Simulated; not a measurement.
**NiBi in the rocksalt structure**

Method: PBE, scalar-relativistic; collinear spin; PAW, 420 eV, Γ-centred 12×12×12 mesh, 0.05 eV Gaussian smearing. The datasets are the program's generated set soft_2.

```
CELL_PARAMETERS angstrom
0.00000 2.73201 2.73201
2.73201 0.00000 2.73201
2.73201 2.73201 0.00000
ATOMIC_POSITIONS crystal
Ni 0.50000 0.50000 0.50000
Bi 0.00000 0.00000 0.00000
```

The cell came from substitution into a structure type; no database entry of this phase was matched, which doesn't show that none exists.

Magnetic state: non-magnetic, site spin moments none.

The run above is the reference. The same cell was run again with other input settings; several of them aren't fit for production, so the rows show the settings' effect and aren't properties of the material.

| keys changed | outcome | ΔE (meV/atom) | P (GPa) | gap on the mesh (eV) | cell moment (μB) | largest force component (eV/Å) | SCF iterations | rough core-seconds | new warnings |
| --- | --- | --- | --- | --- | --- | --- | --- | --- | --- |
| none (reference) | converged | 0.0 | 0.0 | metal | 0.00 | 0.000 | – | – | – |
| kpoints.mp_grid.grid: [12, 12, 12] → [8, 8, 8] | converged | -1.7 | -0.1 | metal | 0.00 | 0.000 | 13 | 4 | – |
| accuracy: "low"; kpoints.mp_grid.grid: [12, 12, 12] → [15, 15, 15] | converged | -0.2 | -0.1 | metal | 0.00 | 0.000 | 13 | 12 | – |
| kpoints.mp_grid.grid: [12, 12, 12] → [4, 4, 4] | converged | 5.1 | -0.6 | metal | 0.28 | 0.000 | 11 | 1.5 | – |
| scf.mixing.algorithm: "broyden"; scf.mixing.beta: 0.05 | converged | 0.0 | 0.0 | metal | 0.00 | 0.000 | 39 | 19 | stability check not made |
| scf.mixing.algorithm: "broyden"; scf.mixing.beta: 0.9 | converged | 0.0 | 0.0 | metal | 0.00 | 0.000 | 17 | 13 | stability check not made |

These changes also left energy (to 0.1 meV/atom), pressure, gap, moment and forces as in the reference: scf.mixing.algorithm: "anderson"; scf.mixing.beta: 0.7; scf.mixing.ndim: 8.

ΔE is the energy with the smearing extrapolated to zero. It is left out where the change alters the Hamiltonian or the spin treatment. The varied runs start from atomic densities (corrected by the program's trained start where that serves), with the default search for lower states unless a row changes it.

What happens with these changes: basis.ecutwfc: 420 → "550 eV"?

outcome converged, ΔE (meV/atom) -1.8, P (GPa) 0.0, gap on the mesh (eV) metal, cell moment (μB) 0.00, largest force component (eV/Å) 0.000, SCF iterations 13, rough core-seconds 11.

1 further run (cut off, refused for memory, with changed atoms or starts, or in doubt) is left out.

Of the reference: Spin–orbit coupling, which matters for such heavy elements, is left out.

Hardware for the timed runs behind this: 2 threads of Arm Neoverse V2. The hosts were shared, and the program was a development build.
